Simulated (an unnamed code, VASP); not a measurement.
C: VASP beside the unnamed code

```
CELL_PARAMETERS angstrom
2.45536 0.00000 0.00000
-1.22768 2.12640 0.00000
0.00000 0.00000 2.68865
ATOMIC_POSITIONS crystal
C 0.00000 0.50000 0.33333
C 0.50000 0.50000 0.66667
C 0.50000 0.00000 0.00000
```

Alike in both runs: task relaxation of cell and atoms; functional PBE; k mesh 12 × 12 × 6; occupations gaussian, width 0.1 eV; no spin polarisation.

```csv
,VASP,unnamed code
version,VASP 6.6.1,unnamed code
potentials or method,"VASP PAW PBE potentials, release 64 (C)","scalar-relativistic, plane waves, PAW"
plane-wave cutoff (eV),600,420
valence electrons in the cell,12,12
```

```tsv
	VASP	unnamed code	unnamed code less VASP
gap on the k mesh at the Fermi level, each at its own relaxed structure (eV)	1.92	1.94	+0.015
relaxed volume (Å³/atom)	5.48	5.49	+0.004
relaxed cell length with the largest relative difference (Å)	2.604	2.605	+0.0008
energy change over the relaxation (meV/atom)	-212	-211	+1.8
```

Caveats: the volume moved by over 15 % (VASP).

How long it took:

- unnamed code: 11 s of wall time on 1 thread of an Intel Xeon Platinum 8488C (Sapphire Rapids), started by `dft run input.yaml --threads 1 --pin off --max-ram 2048MiB --backend cpu --events-out ev --progress --plain --runs-dir out`.

Each time is that of a single run on a shared host, so it is rough. The unnamed code's time covers its whole relaxation, of 8 steps. The unnamed code was a development build.
